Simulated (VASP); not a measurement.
Set up this calculation in VASP 6.6.1, as the native input.

```yaml
Task: single point
Functional: r2SCAN
Potentials_or_basis: VASP PAW PBE potentials, release 64 (Mg, Se)
Cutoff: 520 eV
k_mesh: 12 × 12 × 4
Occupations: gaussian, width 0.01 eV
Spin: no spin polarisation
Dipole_correction: no
Further_INCAR_settings: ALGO = Normal; EDIFF = 1e-07; NBANDS = 16
```

Crystal: MgSe.

```
CELL_PARAMETERS angstrom
3.98758 0.00000 0.00000
-1.99379 3.45334 0.00000
0.00000 0.00000 6.65214
ATOMIC_POSITIONS crystal
Mg 0.00000 0.00000 0.00000
Mg 0.00000 0.00000 0.50000
Se 0.33333 0.66667 0.25000
Se 0.66667 0.33333 0.75000
```

The cell was built by a generator and needn't be a form met in nature.

The cell isn't the ideal one: hydrostatic strain +3.7%.

These files were run (other wordings do the same):

POSCAR

```
MgSe
1.0
    3.9875755699      0.0000000000      0.0000000000
   -1.9937877850      3.4533417430      0.0000000000
    0.0000000000      0.0000000000      6.6521408204
Mg Se
2 2
Direct
    0.0000000000      0.0000000000      0.0000000000
    0.0000000000      0.0000000000      0.5000000000
    0.3333333333      0.6666666667      0.2500000000
    0.6666666667      0.3333333333      0.7500000000
```

INCAR.step1

```
SYSTEM = MgSe
PREC = Accurate ; ENCUT = 520
ISMEAR = 0 ; SIGMA = 0.01
LREAL = .FALSE. ; LASPH = .TRUE.
NELM = 100 ; NBANDS = 16
GGA = PE ; ALGO = Normal
EDIFF = 1E-4 ; LWAVE = .TRUE.
LCHARG = .FALSE.
```

INCAR.step2

```
SYSTEM = MgSe
PREC = Accurate ; ENCUT = 520
EDIFF = 1E-7 ; ISMEAR = 0
SIGMA = 0.01 ; LREAL = .FALSE.
LASPH = .TRUE. ; NELM = 100
ALGO = Normal ; ISIF = 2
LWAVE = .FALSE. ; LCHARG = .FALSE.
METAGGA = R2SCAN ; LMIXTAU = .TRUE.
NBANDS = 16 ; ISTART = 1
```

KPOINTS

```
Automatic mesh
0
G
  12 12 4
  0 0 0
```

Potentials or basis: VASP PAW PBE potentials, release 64 (Mg, Se).

Command:

```bash
$ cat potpaw_PBE.64/Mg/POTCAR potpaw_PBE.64/Se/POTCAR > POTCAR
$ cp INCAR.step1 INCAR
$ mpirun -np 1 vasp_std > vasp.out
$ cp INCAR.step2 INCAR
$ mpirun -np 1 vasp_std > vasp.out
```

It gave:

```json
{
 "Pressure": "-6.0 GPa",
 "Band gap on the k mesh": "2.50 eV, direct"
}
```

Caveat: the PAW data sets were made with another functional, which shifts forces and pressure a little.

Run time: 5.3 min on 1 thread of Intel(R) Xeon(R) Platinum 8488C (Sapphire Rapids) (shared host), peak memory 0.26 GiB.
